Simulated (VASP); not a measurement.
# AgO: single point with PBE+D4

Crystal: AgO.

```
Ag O
1.0
     2.85943    0.00000    0.00000
     0.00000    2.85943    0.00000
     0.00000    0.00000    2.85943
Ag O
1 1
Direct
  0.00000 0.00000 0.00000
  0.50000 0.50000 0.50000
```

The cell was built by a generator and needn't be a form met in nature.

```yaml
Program: VASP 6.6.1
Task: single point
Functional: PBE
Dispersion: D4
Potentials_or_basis: VASP PAW PBE potentials, release 64 (Ag, O)
Cutoff: 520 eV
k_mesh: 6 × 6 × 6
Occupations: fermi-dirac, width 0.1 eV
Spin: no spin polarisation
```

| Property | Result |
| --- | --- |
| Pressure | -0.4 GPa |
| Band gap on the k mesh | none (metal or under the smearing width) |
| Dispersion energy per atom | -0.379 eV |

Levels at points of the mesh, in eV from the Fermi level:
```
           k point  band 7  band 8  band 9  band 10  band 11  band 12
(0.00, 0.00, 0.00)   -1.55   -1.55   -1.55     0.26    16.49    16.49
(0.50, 0.00, 0.00)   -1.41    0.36    0.36     6.04     7.22    15.10
(0.50, 0.50, 0.00)   -2.91   -1.58   -0.96     6.37    10.42    10.42
(0.50, 0.50, 0.50)    0.46    0.46    0.46     7.69     7.69     7.69
```

Run time: 6.2 s on 1 thread of Intel(R) Xeon(R) Platinum 8559C (Emerald Rapids), on a shared host, peak memory 0.13 GiB.

Caveat: the k mesh is coarse (spacing up to 0.37 Å⁻¹), so the values aren't converged; an odd number of electrons without spin polarisation forces a metal; a magnetic or distorted state may lie lower; pairwise dispersion overbinds metals, which lowers pressure and volume.
